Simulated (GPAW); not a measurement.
Wanted: an ASE script for a GPAW 26.7.0 run.

| Property | Result |
| --- | --- |
| Task | single point |
| Functional | PBEsol |
| Potentials or basis | PAW data sets generated in the run's folder for this functional |
| Cutoff | 600 eV |
| Basis | pw |
| k mesh | 6 × 6 × 6 |
| Occupations | gaussian, width 0.05 eV |
| Spin | collinear spin, ferromagnetic start |
| Starting moments | [3.0, 0.0] μB |
| Fixed moment | 3 μB |
| Hubbard terms | V d U = 2 eV |
| Maxiter | 150 |

Crystal: VS.

```xyz
2
Lattice="0.0000 2.8845 2.8845 2.8845 0.0000 2.8845 2.8845 2.8845 0.0000" Properties=species:S:1:pos:R:3 pbc="T T T"
V     0.0000    0.0000    0.0000
S     1.4422    1.4422    1.4422
```

The cell comes from a database or a generator and needn't be the stable form of this composition.

One way to write it, as run:

run.py

```python
from ase import Atoms
from ase.dft.bandgap import bandgap
from ase.io import write
from ase.units import GPa
from gpaw import GPAW, PW, setup_paths

setup_paths.insert(0, '.')

atoms = Atoms(['V', 'S'],
              cell=[[0.0, 2.88448226, 2.88448226],
                    [2.88448226, 0.0, 2.88448226],
                    [2.88448226, 2.88448226, 0.0]],
              scaled_positions=[[0.0, 0.0, 0.0],
                                [0.25, 0.25, 0.25]],
              pbc=True)
atoms.set_initial_magnetic_moments([3.0, 0.0])

calc = GPAW(mode=PW(600),
            xc='PBEsol',
            kpts={'size': (6, 6, 6), 'gamma': True},
            occupations={'name': 'methfessel-paxton', 'order': 0, 'width': 0.05, 'fixmagmom': True},
            setups={'V': ':d,2.0'},
            nbands=20,
            convergence={'density': 1e-05, 'energy': 1e-05},
            maxiter=150,
            txt='gpaw.txt')
atoms.calc = calc
energy = atoms.get_potential_energy()
forces = atoms.get_forces()
stress = atoms.get_stress()
calc.write('gs.gpw')
write('result.traj', atoms)
print(f'Energy: {energy:.6f} eV')
print('Forces (eV/A):')
print(forces.round(4))
print('Stress (GPa):', (stress / GPa).round(3))
print('Moments:', calc.get_magnetic_moments().round(3))
print('Fermi levels:', calc.get_fermi_levels().round(4), 'eV')
```

Potentials or basis: PAW data sets generated in the run's folder for this functional, pw.

The run is started by

```sh
$ gpaw-setup -f PBEsol S V
$ OMP_NUM_THREADS=1 python run.py
```

It gave:

- Pressure: -8.7 GPa
- Net moment: 3.00 μB per cell
- Site moments: V +2.57; S -0.13 μB

Caveat: the gap line of the log is wrong at fixed moment; the total moment is fixed, so each spin has its own Fermi level.

Run time: 20 s on 1 thread of Intel(R) Xeon(R) Platinum 8488C (Sapphire Rapids) (shared host), peak memory 0.18 GiB.
